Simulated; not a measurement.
A decomposition energy, worked out: MgCd5O6

Level of theory: DFT PBE, scalar-relativistic, plane waves, PAW. Settings: cutoff 420 eV, Γ-centred meshes spaced at most about 0.3 Å⁻¹, and about 0.25 Å⁻¹ or finer for metals (2π included), Gaussian smearing. No spin polarisation.

Formation energies are uncorrected and refer to the elements' standard structures at the same level (O₂ as a molecule).

All energies are static (0 K, no zero-point motion).

A trial structure of MgCd5O6 (reached from: Mg and Cd ordered on rock salt sites; relaxed: space group P4/mmm (No. 123), a = 3.329 Å, c = 14.107 Å) has a formation energy of -1.243 eV/atom. At its composition the lowest mixture among the elements and 14 reference phases computed alike (others may be missing) consists of these:

```tsv
phase	source	ΔE_f (eV/atom)
CdO (Fm-3m)	textbook type	-1.010
MgO (Fm-3m)	Materials Project	-2.685
```

**Question.** Write the balanced decomposition and find its energy per atom, per formula unit and per mole of formula units.

**Answer.** Balancing Mg, Cd and O gives MgCd5O6 → 5 CdO + MgO. The left side holds 12 atoms, and the products take 10/12 (CdO) and 2/12 (MgO) of them. The mixture therefore lies at 10/12 × (-1.010) + 2/12 × (-2.685) = -1.289 eV/atom. The reaction energy is -1.289 − (-1.243) = -0.046 eV/atom. Times 12 atoms that is -0.552 eV per MgCd5O6, and times 96.485 it is -53 kJ per mole of MgCd5O6. Decomposition is downhill, so the trial structure is unstable against this mixture.
